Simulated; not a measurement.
## SiN: from a guess to a relaxed structure

Method: DFT PBE, scalar-relativistic, plane waves, PAW. Cutoff 420 eV, Gaussian smearing, Γ-centred meshes. Cell and atoms relax first on a coarse mesh, the cell is then made exact in the group found at 0.06 to 0.08 Å, and last on a converged mesh; the steps can't lower the symmetry of their start. No spin polarisation.

The guess for SiN was proposed by analogy with related compounds (P6_3/mmc, No. 194). Its size is a guess.

```
Si N
1.0
     2.91000    0.00000    0.00000
    -1.45500    2.52013    0.00000
     0.00000    0.00000   13.30000
Si N
4 4
Direct
  0.33333 0.66667 0.16000
  0.33333 0.66667 0.34000
  0.66667 0.33333 0.84000
  0.66667 0.33333 0.66000
  0.66667 0.33333 0.11840
  0.66667 0.33333 0.38160
  0.33333 0.66667 0.88160
  0.33333 0.66667 0.61840
```

The zero of energy is the elements' standard structures at the same level (N₂ as a molecule); no fitted shifts are applied.

Task: Which structure results?

Result: The symmetry stays P6_3/mmc (No. 194). The volume per atom grows by 12.2 %, from 12.2 to 13.7 Å³. The shortest distance goes from 1.77 Å (Si–N) to 1.76 Å (Si–N). The ratio c/a of the conventional cell changes by a factor of 1.13. Conventional cell: a = 2.900 Å, c = 15.032 Å. Around Si lie 3 N at 1.76 Å and 1 Si at 2.43 Å; N has 3 Si at 1.76 Å.

```
CELL_PARAMETERS angstrom
2.89979 0.00000 0.00000
-1.44990 2.51129 0.00000
0.00000 0.00000 15.03153
ATOMIC_POSITIONS crystal
Si 0.33333 0.66667 0.16916
Si 0.33333 0.66667 0.33084
Si 0.66667 0.33333 0.83084
Si 0.66667 0.33333 0.66916
N 0.66667 0.33333 0.13205
N 0.66667 0.33333 0.36795
N 0.33333 0.66667 0.86795
N 0.33333 0.66667 0.63205
```

Task: How does it come out in energy, and is it a metal?

Result: The formation energy is −0.669 eV/atom and the gap on the 12×12×2 mesh of the 8-atom cell is 1.57 eV.

The last run used Gaussian smearing of 0.02 eV. No dispersion correction is applied, so the spacing and binding between layers, chains or molecules are poorly described. Kohn–Sham gaps at this level usually fall short of measured ones. A structure relaxed within its symmetry needn't be a true minimum. Another cell of the same search, in Pnnm, lies 144 meV/atom lower, so this cell isn't the stable form at this level.

Run times: 4 of the runs behind this (PBE cell relaxation; inputs of 8 atoms) took 30 s to 5.4 min of wall time each, on one thread of AMD EPYC (Zen 3). Launch command: `dft run input.yaml --threads 1 --pin off --max-ram 2560MiB --backend cpu --events-out ev --progress --plain --runs-dir out`. The hosts were shared with other jobs. The program was a development build.
